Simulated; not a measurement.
Si₄IrPt₂ under compression: one row to predict

It was reached by relaxing an invented guess, and it needn't be the stable form of this composition.

These are results of DFT PBE, scalar-relativistic, plane waves, PAW, not measurements. The final run on the 7-atom cell used 420 eV, a Γ-centred 10×10×6 mesh, 0.10 eV smearing and no spin polarisation.

Space group C2/m (No. 12). a = 11.919 Å, b = 3.649 Å, c = 5.162 Å, α = 90.00°, β = 94.59°, γ = 90.00°
```
atom  site  symmetry       x       y       z
  Si    4i         m  0.1803  0.0000  0.8186
  Si    4i         m  0.4550  0.0000  0.6954
  Ir    2a       2/m  0.0000  0.0000  0.0000
  Pt    4i         m  0.1969  0.0000  0.3216
```

The cell was set to several volumes, with shape and atoms relaxed at each where symmetry leaves them free. Pressure is positive in compression, and energies count from the lowest row. No row has a gap on its mesh.

| row | V (Å³/atom) | P (GPa) | ΔE (meV/atom) |
| --- | --- | --- | --- |
| 1 | 14.064 | 29.68 | 157.5 |
| 2 | 14.543 | 20.33 | 83.1 |
| 3 | 15.023 | ? | ? |
| 4 | 15.502 | 5.65 | 8.1 |
| 5 | 15.982 | 0.00 | 0.0 |
| 6 | 16.461 | -4.72 | 7.3 |
| 7 | 16.940 | -8.61 | 27.4 |
| 8 | 17.580 | -12.68 | 70.3 |

Task: Find B = −V·ΔP/ΔV from rows 4 and 6 and from rows 1 and 2, and from the two its slope B′ and its value B0 at zero pressure.

Result: Rows 4 and 6 give −(15.502 + 16.461)/2 × (-4.72 − (5.65))/(16.461 − 15.502) = 172.8 GPa at a mean pressure of 0.47 GPa. Rows 1 and 2 give −(14.064 + 14.543)/2 × (20.33 − (29.68))/(14.543 − 14.064) = 279.2 GPa at a mean pressure of 25.00 GPa. So B′ = (279.2 − 172.8)/(25.00 − (0.47)) = 4.34 and B0 = 172.8 − 4.34 × (0.47) = 170.8 GPa. A third-order Birch–Murnaghan fit to all the energies gives B0 = 170.1 GPa and B′ = 4.9.

Task: Estimate the pressure and energy of row 3.

Result: From row 5, V0 = 15.982 × (1 + (0.00)/170.8) = 15.982 Å³/atom. Murnaghan's form P = (B0/B′)·[(V0/V)^B′ − 1] gives (170.8/4.34) × [(15.982/15.023)^4.34 − 1] = 12.12 GPa; the computed pressure is 12.39 GPa, so the estimate is off by -0.27 GPa. The work of compression from row 4, with the mean of the two pressures, gives ΔE = 8.1 + (12.12 + 5.65)/2 × (15.502 − 15.023)/160.2 × 1000 = 34.7 meV/atom (1 eV/Å³ = 160.2 GPa); the computed value is 34.7 meV/atom.

These runs have no spin–orbit coupling, which can matter for Ir and Pt. All volumes keep the k mesh of the relaxed cell. A structure relaxed within its symmetry needn't be a true minimum.

Wall times with 7 atoms in the input, where recorded: PBE cell relaxation (2 runs), 74 s to 3.2 min each; PBE fixed-volume relaxation (7 runs), 2.2 to 4.7 min each. They ran on one thread of Intel Xeon Platinum 8488C (Sapphire Rapids). Launch command: `dft run input.yaml --threads 1 --pin off --max-ram 2560MiB --backend cpu --events-out ev --progress --plain --runs-dir out`. Each time covers all that its run computed. The hosts were shared, so the times are rough. The program was a development build.
